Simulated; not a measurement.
Theory: DFT PBE, scalar-relativistic, plane waves, PAW. Settings: cutoff 420 eV, Γ-centred meshes spaced at most about 0.3 Å⁻¹ (2π included), Gaussian smearing. No spin polarisation.

These are static total energies at zero pressure.

Two relaxed structures of Be₃Te₂O:

A.

```yaml
crystal:
  lattice:
    - [6.18934, 0.00000, 0.00000]
    - [-3.09467, 5.36013, 0.00000]
    - [0.00000, 0.00000, 5.68587]
  atoms:
    - { symbol: Be, position: [0.74945, 0.00000, 0.00000] }
    - { symbol: Be, position: [0.00000, 0.74945, 0.00000] }
    - { symbol: Be, position: [0.25055, 0.25055, 0.00000] }
    - { symbol: Te, position: [0.33333, 0.66667, 0.00000] }
    - { symbol: Te, position: [0.66667, 0.33333, 0.00000] }
    - { symbol: O, position: [0.00000, 0.00000, 0.00000] }
```

B.

```yaml
crystal:
  lattice:
    - [5.38198, -3.07180, 0.00000]
    - [5.38198, 3.07180, 0.00000]
    - [0.00000, 0.00000, 6.77493]
  atoms:
    - { symbol: Be, position: [0.32001, 0.93278, 0.38385] }
    - { symbol: Be, position: [0.06722, 0.67999, 0.38385] }
    - { symbol: Be, position: [0.56534, 0.43466, 0.45414] }
    - { symbol: Be, position: [0.93278, 0.32001, 0.88385] }
    - { symbol: Be, position: [0.67999, 0.06722, 0.88385] }
    - { symbol: Be, position: [0.43466, 0.56534, 0.95414] }
    - { symbol: Te, position: [0.65343, 0.01381, 0.51119] }
    - { symbol: Te, position: [0.01381, 0.65343, 0.01119] }
    - { symbol: Te, position: [0.98619, 0.34657, 0.51119] }
    - { symbol: Te, position: [0.34657, 0.98619, 0.01119] }
    - { symbol: O, position: [0.31966, 0.68034, 0.42653] }
    - { symbol: O, position: [0.68034, 0.31966, 0.92653] }
```

Question: Which would you expect to be lower, and how large is the difference?

Answer: B is lower, by 80 meV/atom. A has space group P-62m (No. 189), 31.4 Å³/atom and a gap of 2.31 eV on its mesh; B has space group Cmc2_1 (No. 36), 18.7 Å³/atom and a gap of 2.02 eV. Counting O or Te atoms around Be (for each partner element, those within 1.25 times its shortest distance or 1.15 times the sum of covalent radii, where it is the nearest in units of that sum or under 1.3; a slash parts the counts of unlike sites), A has Be 3 and B has Be 3/4. In A, Be is surrounded by 1 O at 1.55 Å and 2 Te at 2.36 Å; Te is surrounded by 3 Be at 2.36 Å; O has 3 Be at 1.55 Å. In B, around Be on a site of symmetry 1 lie 1 O at 1.59 Å and 3 Te at 2.49–2.56 Å; Te has 4 Be at 2.41–2.56 Å; O is surrounded by 3 Be at 1.52–1.59 Å; 1 more site not described. Origin: A, invented; B, invented, then shaken at random and relaxed again. The lowest form computed isn't among them: it has space group Cm (No. 8), 18.6 Å³/atom and lies 8 meV/atom below the best shown.

Weakly bound directions are ill-defined at this level, which has no dispersion term (P-62m), and this can change margins and order among such cells. These runs have no spin–orbit coupling, which can matter for Te. Kohn–Sham gaps at this level usually fall short of measured ones. The missing spin–orbit coupling can work the other way here. Cells relaxed within their symmetry can be saddle points. Some structure types and database cells were kept out of the candidates from the start, so a known form may be missing.
